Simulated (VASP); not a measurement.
# ZrOs: equation of state with PBE

The system is ZrOs.

```xyz
2
Lattice="0.0000 2.7107 2.7107 2.7107 0.0000 2.7107 2.7107 2.7107 0.0000" Properties=species:S:1:pos:R:3 pbc="T T T"
Zr    2.7107    2.7107    2.7107
Os    0.0000    0.0000    0.0000
```

The cell was built by a generator and needn't be a form met in nature.

```yaml
Program: VASP 6.6.1
Task: equation of state
Functional: PBE
Potentials_or_basis: VASP PAW PBE potentials, release 64 (Zr_sv, Os)
Cutoff: 520 eV
k_mesh: 9 × 9 × 9
Occupations: fermi-dirac, width 0.05 eV
Spin: no spin polarisation
Further_INCAR_settings: ALGO = Normal; EDIFF = 1e-07; NBANDS = 17
```

```json
{"Equilibrium volume": "19.96 Å³/atom", "Bulk modulus": "154 GPa", "Pressure derivative of the bulk modulus": "4.2"}
```

Energy against volume, from the lowest point:
| volume (Å³/atom) | energy (meV/atom) |
| --- | --- |
| 18.723 | 40.84 |
| 19.121 | 18.02 |
| 19.520 | 4.72 |
| 19.918 | 0.00 |
| 20.317 | 2.99 |
| 20.715 | 12.95 |
| 21.113 | 29.15 |

All runs of the series together: 3.1 min on 1 thread of Intel(R) Xeon(R) Platinum 8259CL CPU @ 2.50GHz (Skylake/Cascade Lake) (shared host).

Spin-orbit coupling is left out, which matters for the levels of Os.
